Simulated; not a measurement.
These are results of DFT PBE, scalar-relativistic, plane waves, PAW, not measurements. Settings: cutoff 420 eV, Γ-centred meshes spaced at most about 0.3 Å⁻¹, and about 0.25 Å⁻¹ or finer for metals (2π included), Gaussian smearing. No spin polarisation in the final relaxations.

All energies are static (0 K, no zero-point motion). All come from trial cells, and lower structures may exist.

Question: Order these relaxed structures of GaAs5 by energy, lowest first, with the energy over the lowest of them.
A.

```
Ga As
1.0
     5.18471    0.00000    0.00000
    -2.59236    4.49009    0.00000
     0.00000    0.00000    5.15565
Ga As
1 5
Direct
  0.00000 0.00000 0.50000
  0.00000 0.71387 0.00000
  0.33333 0.66667 0.50000
  0.71387 0.00000 0.00000
  0.66667 0.33333 0.50000
  0.28613 0.28613 0.00000
```

B.

```
Ga As
1.0
     5.44201    0.00000    0.00000
    -2.72101    4.71292    0.00000
     0.00000    0.00000    5.06081
Ga As
1 5
Direct
  0.00000 0.00000 0.00000
  0.33333 0.66667 0.00000
  0.66667 0.33333 0.00000
  0.50000 0.00000 0.50000
  0.50000 0.50000 0.50000
  0.00000 0.50000 0.50000
```

C.

```
Ga As
1.0
     0.00000    3.96070    3.96070
     3.96070    0.00000    3.96070
     3.96070    3.96070    0.00000
Ga As
1 5
Direct
  0.00000 0.00000 0.00000
  0.11957 0.62681 0.62681
  0.62681 0.11957 0.62681
  0.25000 0.25000 0.25000
  0.62681 0.62681 0.11957
  0.62681 0.62681 0.62681
```

D.

```
Ga As
1.0
     4.92488    0.00000    0.00000
    -2.46244    4.26507    0.00000
     0.00000    0.00000    5.91697
Ga As
1 5
Direct
  0.00000 0.00000 0.00000
  0.33333 0.66667 0.71372
  0.33333 0.66667 0.28628
  0.66667 0.33333 0.28628
  0.66667 0.33333 0.71372
  0.00000 0.00000 0.50000
```

Answer: D (0 meV/atom), A (63 meV/atom), B (145 meV/atom), C (171 meV/atom). Forms: D P6/mmm; A Ga and As ordered on hcp sites, P-62m; B CaCu5 type, P6/mmm; C F-43m. Counting As atoms around Ga (those within 1.25 times the shortest such distance or 1.15 times the sum of covalent radii; a plus sign parts nearer from farther groups; the shortest distance is added where it exceeds 1.18 times the sum of covalent radii): D has Ga 2+12 from 3.0 Å; A has Ga 12 from 3.0 Å; B has Ga 6+12 from 3.1 Å; C has Ga 16 from 3.3 Å. D holds As–As pairs (shortest 2.53 Å); A holds As–As units of three or more atoms (shortest 2.57 Å) (bonds between like non-metal atoms; other contacts aren't counted). Even the lowest lies +0.30 eV/atom against the elements.

Cells relaxed within their symmetry can be saddle points. Some types were kept out of the candidates beforehand, so the set may lack a known form.

Run times: 4 of the runs behind this (PBE cell relaxation; inputs of 6 atoms) took 2.1 to 5.4 min of wall time each, on one thread of Intel Xeon Platinum 8259CL (Skylake/Cascade Lake). Launch command: `dft run input.yaml --threads 1 --pin off --max-ram 2560MiB --backend cpu --events-out ev --progress --plain --runs-dir out`. The hosts were shared with other jobs. The program was a development build.
